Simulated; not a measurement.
This log comes from an electronic-structure code, run on ZnSe (honeycomb monolayer). The cell was relaxed with r2SCAN and then strained (in-plane biaxial +2.0 %), with the atoms relaxed again with r2SCAN; k points keep the names of the unstrained zone.

Structure:
```cif
data_structure
_symmetry_space_group_name_H-M 'P 1'
_symmetry_Int_Tables_number 1
_cell_length_a 4.1354
_cell_length_b 4.1354
_cell_length_c 24.6000
_cell_angle_alpha 90.000
_cell_angle_beta 90.000
_cell_angle_gamma 120.000
_cell_volume 364.33
loop_
_atom_site_label
_atom_site_type_symbol
_atom_site_fract_x
_atom_site_fract_y
_atom_site_fract_z
_atom_site_occupancy
Zn1 Zn 0.33333 0.66667 0.33328 1
Se1 Se 0.66667 0.33333 0.33339 1
```
Periodic in the plane only; c spans the vacuum.

What the program printed (shortened):
```
scf.n_extra_bands = 4 over 14 filled bands (N_el = 28.0): the run solves 18 bands
Functional definition: HSE06
Crystal: 2 atoms, lattice volume = 364.328 Å³
Basis set: ecut = 420 eV, 7031 PW (Γ)
Bands: 18, of which v1, the nominal top of the filled ones, is band 14 counted from 1 (13 counted from 0)
Symmetry: 6 space group operations
Space group: P3m1 (ITA 156)
k-points: 7 of 36 (time reversal used)
Exchange kernel: α = 0.2500, screened, ω = 0.2079 Å⁻¹, Wigner–Seitz truncation, v(0) = 1046.8043 eV·Å³, q-mesh 6×6×1
preconditioner: auto → none  [insulator: Δε(μ)=2.702 eV  ℏωp=8.3 eV]
hybrid outer 1: dexx = +1.281e-2 eV, tail = 7.78e-5 eV
hybrid outer 2: dexx = +1.036e-6 eV, tail = 3.13e-8 eV, Δε = 5.15e-3 eV, ΔF = 2.41e-4 eV/Å
NSCF: frozen V_eff on 3 k-points
hybrid SCF converged: 2 outer / 14 inner (+3 warm-up)
Free energy (F): -8790.649928 eV
Fermi energy:    -6.574472 eV
--- Forces (eV/Å), atoms counted from 1 ---
  atom   1  Zn      0.00000      0.00000      0.00107
  atom   2  Se      0.00000      0.00000    -0.00090
--- 2D stress c σ (N/m, compression-positive) ---
       -1.012596       0.000000       0.000000
        0.000000      -1.012596       0.000000
        0.000000       0.000000       0.000000
  P = ½ c Tr σ = -1.0126 N/m
--- Band table (eV; the first three rows and the last of 7) ---
  k-point 0: bands = […, -14.2157, -14.2157, -14.0924, -7.9530, -6.6369, -6.6369, -3.8069, -0.4953, -0.2643, 0.5944]
  k-point 1: bands = […, -14.2342, -14.2177, -14.0757, -8.1983, -7.7038, -7.0302, -2.4745, -0.1823, -0.1072, 0.8014]
  k-point 2: bands = […, -14.2696, -14.2216, -14.0246, -10.1225, -7.6963, -7.1167, -1.9050, -0.5758, 0.5636, 1.3697]
  k-point 6: bands = […, -14.2828, -14.2365, -13.8663, -10.7299, -9.3625, -6.5745, -1.0296, 0.7789, 1.5274, 2.6364]
```

bands.tsv, columns around the gap (it counts bands from 0):
```tsv
# k_distance	band_9	band_10	band_11	band_12	band_13	band_14	band_15	band_16	band_17
# fermi_ev = -6.574472
# [0, 0, 0] at k_distance = 0.000000
# [0.5, 0, 0] at k_distance = 0.877214
# [0.3333333333, 0.3333333333, 0] at k_distance = 1.383674
# levels_relative_to = fermi_ev
0.000	-7.641	-7.518	-1.379	-0.062	-0.062	2.768	6.079	6.310	7.169
0.877	-7.649	-7.395	-4.380	-1.416	-0.178	4.565	5.403	8.645	8.680
1.384	-7.662	-7.292	-4.155	-2.788	0.000	5.545	7.353	8.102	9.211
```
In order the rows are Γ, M, K.

Task: Reconstruct the input.

Result:
```yaml
crystal:
  # lattice and atoms as above
  periodic: [true, true, false]
kpoints:
  mp_grid: { grid: [6, 6, 1] }
  band_path:
    path: [[0.0, 0.0, 0.0], [0.5, 0.0, 0.0], [0.3333333333, 0.3333333333, 0.0]]
    npoints: 1
hamiltonian:
  xc: hse06
scf:
  occupations: { method: fixed }
  n_extra_bands: 4
output:
  forces: true
  stress: true
  eigenvalues: true
```
A stress in N/m and a mesh with one point along c mark a sheet. The exchange loop shows exact exchange. Not every key shows in the log; this is the file that was used, less any keys that only write grids.

Command: `dft run input.yaml --threads 4 --pin off --max-ram 5529MiB --backend cpu --events-out ev --progress --plain --runs-dir out`. Wall time 97 s on 4 threads of Arm Neoverse V2 (shared host); peak host memory 2.4 GiB.

Simulation only: spin-unpolarised, and no claim that this is the phase found in nature.

The runs are scalar-relativistic, without spin-orbit coupling.

The meshes of the hybrids are coarse, so their gaps aren't converged to the digits shown.
